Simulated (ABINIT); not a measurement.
# MgSe (P-6m2) in ABINIT: reference runs

Reference runs on MgSe: the cell as given.

Everything below comes from runs of ABINIT 10.8.3 (patched build). Logs are shortened: lines on timing, memory, paths and dates and some standing lists are left out, and cuts for length are marked. The log counts tension as positive stress, the text compression.

### Step 1. The structure

Symmetry: P-6m2, No. 187, hexagonal system. The conventional cell has a = 4.490 Å, b = 4.490 Å, c = 2.759 Å, α = 90.00°, β = 90.00°, γ = 120.00°. Mg (site symmetry -6m2) is surrounded by 2 Mg at 2.76 Å and 6 Se at 2.94 Å. Se (site symmetry -6m2) has 2 Se at 2.76 Å and 6 Mg at 2.94 Å as nearest neighbours.

The cell was built by a generator and needn't be a form met in nature.

### Step 2. Single point, PBE

Contents of run.abi:

```
pp_dirpath "./"
pseudos "Mg.GGA_PBE-JTH.xml, Se.GGA_PBE-JTH.xml"

structure "poscar:POSCAR"
natom 2

ecut 19.0
pawecutdg 38.0
pawxcdev 0

kptopt 1
ngkpt 7 7 10
nshiftk 1
shiftk 0.0 0.0 0.0

ixc 11

nband 12
occopt 3
tsmear 0.05 eV

nstep 100
tolvrs 1.0e-9

iomode 3
prtwf 0
prtden 0
prteig 0
prtebands 0
enunit 1
```

Contents of POSCAR:

```
MgSe
1.0
    4.4902595100      0.0000000000      0.0000000000
   -2.2451297500      3.8886788000      0.0000000000
    0.0000000000      0.0000000000      2.7588116000
Mg Se
1 1
Direct
    0.0000000000      0.0000000000      0.0000000000  Mg
    0.6666666700      0.3333333300      0.5000000000  Se
```

Potentials or basis: JTH PAW PBE v2.0.

Command:

```console
> abinit run.abi > log 2>&1
```

run.abo:

```text
.Version 10.8.3 of ABINIT
 Symmetries : space group P-6 m 2 (#187); Bravais hP (primitive hexag.)
================================================================================
 Values of the parameters that define the memory need of the present run
     intxc =       0    ionmov =       0      iscf =      17    lmnmax =       8
     lnmax =       4     mgfft =      36  mpssoang =       2    mqgrid =    3001
     natom =       2  nloc_mem =       2    nspden =       1   nspinor =       1
    nsppol =       1      nsym =      12    n1xccc =       1    ntypat =       2
    occopt =       3   xclevel =       2
       mpw =        1298          nfft =       31104          nkpt =          48
 PAW method is used; the additional fine FFT grid is defined by:
   mgfftf=        48    nfftf =     69120
================================================================================
================================================================================

--------------------------------------------------------------------------------
------------- Echo of variables that govern the present computation ------------
--------------------------------------------------------------------------------
 -outvars: echo values of preprocessed input variables --------
            acell      1.0000000000E+00  1.0000000000E+00  1.0000000000E+00 Bohr
              amu      2.43050000E+01  7.89600000E+01
             ecut      1.90000000E+01 Hartree
           enunit           1
              ixc          11
         kptrlatt        7    0    0      0    7    0      0    0   10
          kptrlen      5.21339836E+01
            natom           2
            nband          12
            ngfft          36      36      24
          ngfftdg          48      48      30
             nkpt          48
            nstep         100
             nsym          12
           ntypat           2
           occopt           3
        pawecutdg      3.80000000E+01 Hartree
         pawxcdev           0
           prtden           0
        prtebands           0
           prteig           0
            prtwf           0
            rprim      8.4853607082E+00  0.0000000000E+00  0.0000000000E+00
                      -4.2426803446E+00  7.3485379236E+00  0.0000000000E+00
                       0.0000000000E+00  0.0000000000E+00  5.2133983570E+00
          spgroup         187
           tolvrs      1.00000000E-09
           tsmear      1.83746611E-03 Hartree
            typat      1  2
           useylm           1
           xangst      0.0000000000E+00  0.0000000000E+00  0.0000000000E+00
                       2.2451297567E+00  1.2962262667E+00  1.3794058000E+00
            xcart      0.0000000000E+00  0.0000000000E+00  0.0000000000E+00
                       4.2426803572E+00  2.4495126412E+00  2.6066991785E+00
             xred      0.0000000000E+00  0.0000000000E+00  0.0000000000E+00
                       6.6666666667E-01  3.3333333333E-01  5.0000000000E-01
            znucl       12.00000   34.00000

================================================================================

 chkinp: Checking input parameters for consistency.

================================================================================
== DATASET  1 ==================================================================

--- !DatasetInfo
iteration_state: {dtset: 1, }
dimensions: {natom: 2, nkpt: 48, mband: 12, nsppol: 1, nspinor: 1, nspden: 1, mpw: 1298, }
cutoff_energies: {ecut:  19.0, pawecutdg:  38.0, }
electrons: {nelect:   1.60000000E+01, charge:   0.00000000E+00, occopt:   3.00000000E+00, tsmear:   1.83746611E-03, }
meta: {optdriver: 0, ionmov: 0, optcell: 0, iscf: 17, paral_kgb: 0, }
...

 Exchange-correlation functional for the present dataset will be:
  GGA: Perdew-Burke-Ernzerhof functional - ixc=11
  J.P.Perdew, K.Burke, M.Ernzerhof, PRL 77, 3865 (1996)

 Real(R)+Recip(G) space primitive vectors, cartesian coordinates (Bohr,Bohr^-1):
 R(1)=  8.4853607  0.0000000  0.0000000  G(1)=  0.1178500  0.0680407  0.0000000
 R(2)= -4.2426803  7.3485379  0.0000000  G(2)=  0.0000000  0.1360815  0.0000000
 R(3)=  0.0000000  0.0000000  5.2133984  G(3)=  0.0000000  0.0000000  0.1918135
 Unit cell volume ucvol=  3.2508143E+02 bohr^3
 Angles (23,13,12)=  9.00000000E+01  9.00000000E+01  1.20000000E+02 degrees

 Coarse grid specifications (used for wave-functions):

 getcut: wavevector=  0.0000  0.0000  0.0000  ngfft=  36  36  24
         ecut(hartree)=     19.000   => boxcut(ratio)=   2.16217

 Fine grid specifications (used for densities):

 getcut: wavevector=  0.0000  0.0000  0.0000  ngfft=  48  48  30
         ecut(hartree)=     38.000   => boxcut(ratio)=   2.03852

--- Pseudopotential description ------------------------------------------------
- pspini: atom type   1  psp file is ./Mg.GGA_PBE-JTH.xml
 Pseudopotential format is: paw10
 basis_size (lnmax)=  4 (lmn_size=  8), orbitals=   0   0   1   1
 Spheres core radius: rc_sph= 1.90157919
 Shapefunction is SIN type: shapef(r)=[sin(pi*r/rshp)/(pi*r/rshp)]**2
 Radius for shape functions =  1.70710089
 Compensation charge density is not taken into account in XC energy/potential

- pspini: atom type   2  psp file is ./Se.GGA_PBE-JTH.xml
 Pseudopotential format is: paw10
 basis_size (lnmax)=  4 (lmn_size=  8), orbitals=   0   0   1   1
 Spheres core radius: rc_sph= 2.21132333
 Shapefunction is BESSEL type: shapef(r,l)=aa(1,l)*jl(q(1,l)*r)+aa(2,l)*jl(q(2,l)*r)
 Radius for shape functions =  2.00656599
 Compensation charge density is not taken into account in XC energy/potential

   6.84713054E+02                                ecore*ucvol(ha*bohr**3)
--------------------------------------------------------------------------------

================================================================================

--- !BeginCycle
iteration_state: {dtset: 1, }
solver: {iscf: 17, nstep: 100, nline: 4, wfoptalg: 10, }
tolerances: {tolvrs: 1.00E-09, }
...

     iter   Etot(hartree)      deltaE(h)  residm     nres2
 ETOT  1  -71.662736755038    -7.166E+01 8.285E+00 1.606E+00
 ETOT  2  -73.194392738949    -1.532E+00 1.818E-02 1.093E+00
 ETOT  3  -73.183243326662     1.115E-02 4.232E-03 2.633E-01
 ETOT  4  -73.181012614565     2.231E-03 8.185E-04 2.235E-02
 ETOT  5  -73.181065240459    -5.263E-05 1.117E-04 2.320E-03
 ETOT  6  -73.181083521355    -1.828E-05 7.792E-05 5.749E-04
 ETOT  7  -73.181085544216    -2.023E-06 4.229E-05 5.744E-05
 ETOT  8  -73.181086319776    -7.756E-07 2.862E-05 1.274E-05
 ETOT  9  -73.181086363416    -4.364E-08 1.564E-05 2.038E-07
 ETOT 10  -73.181086365092    -1.676E-09 9.564E-06 5.926E-08
 ETOT 11  -73.181086365152    -5.986E-11 5.867E-06 1.622E-09
 ETOT 12  -73.181086365171    -1.839E-11 3.533E-06 1.004E-10

 At SCF step   12       nres2   =  1.00E-10 < tolvrs=  1.00E-09 =>converged.

 Cartesian components of stress tensor (hartree/bohr^3)
  sigma(1 1)=  6.38069981E-05  sigma(3 2)=  0.00000000E+00
  sigma(2 2)=  6.38070157E-05  sigma(3 1)=  0.00000000E+00
  sigma(3 3)= -3.89210542E-04  sigma(2 1)= -8.41294728E-12

--- !ResultsGS
iteration_state: {dtset: 1, }
comment   : Summary of ground state results
lattice_vectors:
- [  8.4853607,   0.0000000,   0.0000000, ]
- [ -4.2426803,   7.3485379,   0.0000000, ]
- [  0.0000000,   0.0000000,   5.2133984, ]
lattice_lengths: [   8.48536,    8.48536,    5.21340, ]
lattice_angles: [ 90.000,  90.000, 120.000, ] # degrees, (23, 13, 12)
lattice_volume:   3.2508143E+02
convergence: {deltae: -1.839E-11, res2:  1.004E-10, residm:  3.533E-06, diffor: null, }
etotal    :  -7.31810864E+01
entropy   :   0.00000000E+00
fermie    :   1.26926314E-01
cartesian_stress_tensor: # hartree/bohr^3
- [  6.38069981E-05,  -8.41294728E-12,   0.00000000E+00, ]
- [ -8.41294728E-12,   6.38070157E-05,   0.00000000E+00, ]
- [  0.00000000E+00,   0.00000000E+00,  -3.89210542E-04, ]
pressure_GPa:   2.5655E+00
xred      :
- [  0.0000E+00,   0.0000E+00,   0.0000E+00, Mg]
- [  6.6667E-01,   3.3333E-01,   5.0000E-01, Se]
cartesian_forces: # hartree/bohr
- [  2.03090122E-27,  -1.17254137E-27,  -0.00000000E+00, ]
- [ -2.03090122E-27,   1.17254137E-27,  -0.00000000E+00, ]
force_length_stats: {min:   2.34508274E-27, max:   2.34508274E-27, mean:   2.34508274E-27, }
...

 Integrated electronic density in atomic spheres:
 ------------------------------------------------
 Atom  Sphere_radius  Integrated_density
    1        1.90158          8.20835785
    2        2.21132          3.91061500

================================================================================

 ----iterations are completed or convergence reached----

 Mean square residual over all n,k,spin=   61.354E-10; max=  35.331E-07
 reduced coordinates (array xred) for    2 atoms
       0.000000000000      0.000000000000      0.000000000000
       0.666666666667      0.333333333333      0.500000000000
 rms dE/dt=  1.9899E-26; max dE/dt=  3.4466E-26; dE/dt below (all hartree)
    1       0.000000000000      0.000000000000      0.000000000000
    2       0.000000000000     -0.000000000000      0.000000000000

 cartesian coordinates (angstrom) at end:
    1      0.00000000000000     0.00000000000000     0.00000000000000
    2      2.24512975666667     1.29622626666667     1.37940580000000

 cartesian forces (hartree/bohr) at end:
    1      0.00000000000000    -0.00000000000000    -0.00000000000000
    2     -0.00000000000000     0.00000000000000    -0.00000000000000
 frms,max,avg= 1.3539341E-27 2.0309012E-27   0.000E+00  0.000E+00  0.000E+00 h/b

 cartesian forces (eV/Angstrom) at end:
    1      0.00000000000000    -0.00000000000000    -0.00000000000000
    2     -0.00000000000000     0.00000000000000    -0.00000000000000
 frms,max,avg= 6.9622093E-26 1.0443314E-25   0.000E+00  0.000E+00  0.000E+00 e/A
 length scales=  1.000000000000  1.000000000000  1.000000000000 bohr
              =  0.529177210544  0.529177210544  0.529177210544 angstroms
 Fermi (or HOMO) energy (eV) =   3.45384   Average Vxc (eV)=  -8.79500
 Eigenvalues (   eV  ) for nkpt=  48  k points:
 kpt#   1, nband= 12, wtk=  0.00204, kpt=  0.0000  0.0000  0.0000 (reduced coord)
 -73.78903  -40.54733  -40.54733  -40.49661  -11.90561   -0.88494   -0.88494    0.86067
   5.65476    5.65476    5.70206    8.46376
 prteigrs : prtvol=0 or 1, do not print more k-points.

--- !EnergyTerms
iteration_state     : {dtset: 1, }
comment             : Components of total free energy in Hartree
kinetic             :  6.89482366876670E+00
hartree             :  1.87349009357829E+01
xc                  : -7.54198549090163E+00
Ewald energy        : -3.31648671836242E+01
psp_core            :  2.10628167064446E+00
local_psp           : -5.44610019198912E+01
PAW spherical_terms : -5.74885121473040E+00
internal            : -7.31806995339535E+01
'-kT*entropy'       : -3.86107098191887E-04
total_energy        : -7.31810856410517E+01
total_energy_eV     : -1.99135878727887E+03
...

--- !EnergyTermsDC
iteration_state     : {dtset: 1, }
comment             : '"Double-counting" decomposition of free energy'
band_energy         : -1.52744042355404E+01
Ewald energy        : -3.31648671836242E+01
psp_core            :  2.10628167064446E+00
xc_dc               : -2.11087825554957E+01
PAW spherical_terms : -5.73892795405646E+00
internal            : -7.31807002580723E+01
'-kT*entropy'       : -3.86107098191887E-04
total_energy_dc     : -7.31810863651705E+01
total_energy_dc_eV  : -1.99135880698315E+03
...

--- !EnergyTermsWithPAWCore
iteration_state     : {dtset: 1, }
comment             : 'Components of total free energy, including PAW core contributions'
Total energy        : -2.63045424482315E+03
Total energy DC     : -2.63045424554727E+03
Total energy (eV)   : -7.15783064582631E+04
Total energy DC (eV): -7.15783064779674E+04
...

 Cartesian components of stress tensor (hartree/bohr^3)
  sigma(1 1)=  6.38069981E-05  sigma(3 2)=  0.00000000E+00
  sigma(2 2)=  6.38070157E-05  sigma(3 1)=  0.00000000E+00
  sigma(3 3)= -3.89210542E-04  sigma(2 1)= -8.41294728E-12

-Cartesian components of stress tensor (GPa)         [Pressure=  2.5655E+00 GPa]
- sigma(1 1)=  1.87726670E+00  sigma(3 2)=  0.00000000E+00
- sigma(2 2)=  1.87726722E+00  sigma(3 1)=  0.00000000E+00
- sigma(3 3)= -1.14509695E+01  sigma(2 1)= -2.47517454E-07

== END DATASET(S) ==============================================================
================================================================================

 -outvars: echo values of variables after computation  --------
            acell      1.0000000000E+00  1.0000000000E+00  1.0000000000E+00 Bohr
           etotal     -7.3181086365E+01
            fcart      2.0309012216E-27 -1.1725413712E-27 -0.0000000000E+00
                      -2.0309012216E-27  1.1725413712E-27 -0.0000000000E+00
            rprim      8.4853607082E+00  0.0000000000E+00  0.0000000000E+00
                      -4.2426803446E+00  7.3485379236E+00  0.0000000000E+00
                       0.0000000000E+00  0.0000000000E+00  5.2133983570E+00
           strten      6.3806998098E-05  6.3807015747E-05 -3.8921054189E-04
                       0.0000000000E+00  0.0000000000E+00 -8.4129472804E-12
           xangst      0.0000000000E+00  0.0000000000E+00  0.0000000000E+00
                       2.2451297567E+00  1.2962262667E+00  1.3794058000E+00
             xred      0.0000000000E+00  0.0000000000E+00  0.0000000000E+00
                       6.6666666667E-01  3.3333333333E-01  5.0000000000E-01
 Calculation completed.
```

Run time: 20 s. Hardware: 1 thread of Arm Neoverse V2, shared host; peak memory 0.11 GiB.

What came out:

- Free energy: -1991.3588 eV
- Pressure: 2.6 GPa
- Band gap on the k mesh: none (metal or under the smearing width)
- Valence electrons inside the program's atomic spheres: Mg 8.21; Se 3.91

(Continued in part 2 of 2.)
